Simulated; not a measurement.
# CuCl: the cost of one run

Program: an electronic-structure code. Level of theory: DFT PBEsol, frozen-core PAW, scalar-relativistic unless said. These are calculated values, not measurements.

## (1) The starting structure

The structure is hexagonal, space group P6_3mc (No. 186). Conventional cell: a = 3.910 Å, b = 3.910 Å, c = 6.420 Å, α = 90.00°, β = 90.00°, γ = 120.00°. Around Cu (site symmetry 3m) lie 4 Cl at 2.38 to 2.47 Å. Cl (site symmetry 3m) is surrounded by 4 Cu at 2.38 to 2.47 Å.

As a file:

```xyz
4
Lattice="3.9100 0.0000 0.0000 -1.9550 3.3862 0.0000 0.0000 0.0000 6.4200" Properties=species:S:1:pos:R:3 pbc="T T T"
Cu    0.0000    2.2574    0.0000
Cu    1.9550    1.1287    3.2100
Cl    0.0000    2.2574    2.4717
Cl    1.9550    1.1287    5.6817
```

Cartesian axes are those of the input's lattice vectors. The structure goes back to a database entry.

## (2) Cell and atoms relaxed, PAW

The input, input.yaml:

```yaml
crystal:
  lattice:
    - [3.91, 0.0, 0.0]
    - [-1.955, 3.3861593288, 0.0]
    - [0.0, 0.0, 6.42]
  atoms:
    - { symbol: Cu, position: [0.333333333333, 0.666666666667, 0.0] }
    - { symbol: Cu, position: [0.666666666667, 0.333333333333, 0.5] }
    - { symbol: Cl, position: [0.333333333333, 0.666666666667, 0.385] }
    - { symbol: Cl, position: [0.666666666667, 0.333333333333, 0.885] }
kpoints:
  mp_grid: { grid: [12, 12, 8] }
scf:
  occupations: { method: fermi_dirac, width: 0.1 }
hamiltonian:
  xc: pbesol
  pseudopotentials: { kind: paw }
relax:
  f_tol: 0.002
  max_steps: 80
  cell: {}
output:
  forces: true
  stress: true
```

The run is started by

```console
$ dft run input.yaml --threads 1 --pin off --max-ram 3072MiB --backend cpu --events-out ev --progress --plain --runs-dir out
```

**Question.** How long does this run take on 1 thread of Intel Xeon 6975P-C (Granite Rapids), shared host, and how much memory does it need?

About 59 s, with a peak of 0.5 GiB.
